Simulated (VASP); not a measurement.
**VASP 6.6.1 run: MgTe**

INCAR

```
ISMEAR = -1
PREC = Accurate
NBANDS = 11
LWAVE = .FALSE.
BMIX = 2
ISIF = 3
PSTRESS = 500
GGA = CA
EDIFFG = -5E-3
ENCUT = 600
IBRION = 2
LASPH = .TRUE.
LREAL = .FALSE.
EDIFF = 1E-7
SIGMA = 0.02
NSW = 40
NELM = 97
LCHARG = .FALSE.
```

KPOINTS

```
KPOINTS created by Atomic Simulation Environment
0
Gamma
6 6 6
0 0 0
```

POSCAR

```
Mg Te
 1.0000000000000000
    -0.0000000000000000    2.9879090732892584    2.9879090732892584
     2.9879090732892584   -0.0000000000000000    2.9879090732892584
     2.9879090732892584    2.9879090732892584    0.0000000000000000
 Mg  Te
   1   1
Cartesian
  0.0000000000000000  0.0000000000000000  0.0000000000000000
  2.9879090732892584  2.9879090732892584  2.9879090732892584
```

The recommended LDA PAW datasets give the neutral cell 8 valence electrons.

Command

```
mpirun -np 1 vasp_std
```

Problem. Predict the outcome of this run.

Solution. It converged. Results: relaxed cell vector lengths 3.618, 3.618, 3.618 Å; relaxed cell volume 33.48 Å³.

OSZICAR

```
N       E                     dE             d eps       ncg     rms          rms(c)
DAV:   1     0.199053605203E+02    0.19905E+02   -0.35106E+03   352   0.635E+02
DAV:   2    -0.622687931095E+01   -0.26132E+02   -0.25153E+02   429   0.829E+01
DAV:   3    -0.752530767234E+01   -0.12984E+01   -0.12964E+01   447   0.202E+01
DAV:   4    -0.753898207219E+01   -0.13674E-01   -0.13674E-01   405   0.246E+00
DAV:   5    -0.753925993633E+01   -0.27786E-03   -0.27786E-03   434   0.337E-01    0.323E+00
DAV:   6    -0.739537501815E+01    0.14388E+00   -0.11446E-01   385   0.117E+00    0.215E+00
DAV:   7    -0.729329993759E+01    0.10208E+00   -0.37196E-01   382   0.210E+00    0.342E-01
DAV:   8    -0.728649867363E+01    0.68013E-02   -0.12003E-02   385   0.616E-01    0.357E-01
DAV:   9    -0.728594146684E+01    0.55721E-03   -0.66950E-04   403   0.127E-01    0.141E-01
DAV:  10    -0.728581539628E+01    0.12607E-03   -0.12986E-04   382   0.535E-02    0.553E-02
...
DAV:   2    -0.552222200181E+01    0.80056E-06   -0.11413E-06   361   0.614E-03    0.553E-03
DAV:   3    -0.552222135217E+01    0.64964E-06   -0.18005E-06   370   0.542E-03    0.349E-03
DAV:   4    -0.552222135195E+01    0.21987E-09   -0.46053E-08   191   0.139E-03
  20 F= 0.49313699E+01 E0= 0.49313699E+01  d E =-.272779E-04
       N       E                     dE             d eps       ncg     rms          rms(c)
DAV:   1    -0.551604285330E+01    0.61785E-02   -0.10528E-04   388   0.441E-02    0.171E-02
DAV:   2    -0.551603966823E+01    0.31851E-05   -0.45528E-06   361   0.123E-02    0.111E-02
DAV:   3    -0.551603709412E+01    0.25741E-05   -0.71637E-06   370   0.108E-02    0.696E-03
DAV:   4    -0.551603709677E+01   -0.26521E-08   -0.20248E-07   361   0.276E-03
  21 F= 0.49313594E+01 E0= 0.49313595E+01  d E =-.377015E-04
```

```
ionic step  ΔH (meV/atom)  volume (Å³)  largest force (eV/Å)  pressure (GPa)  electronic steps
         1            0.0        53.35                 0.000           -3.15                13
         2        28127.6        10.04                 0.000         2162.29                12
         3        -1809.8        40.50                 0.000           17.46                13
         4        -2038.0        37.92                 0.000           26.43                10
         5        -2213.9        33.03                 0.000           53.12                10
         6        -2216.0        33.52                 0.000           49.69                 7
         7        -2216.0        33.52                 0.000           49.70                 2
        15        -2216.0        33.52                 0.000           49.71                 2
        16        -2216.0        33.52                 0.000           49.72                 2
        17        -2216.0        33.51                 0.000           49.72                 2
        18        -2216.0        33.51                 0.000           49.74                 2
        19        -2216.0        33.51                 0.000           49.78                 4
        20        -2216.0        33.50                 0.000           49.85                 4
        21        -2216.0        33.48                 0.000           49.98                 4
```

 The volume moved far on the plane waves of the start cell, so a restart from CONTCAR is due.

On sound settings the LDA relaxation ends at 49.87 Å³.

The VASP run behind this (2 atoms in its input) took 1.7 min on one MPI rank of Intel Xeon Platinum 8488C. The host was shared with other jobs.
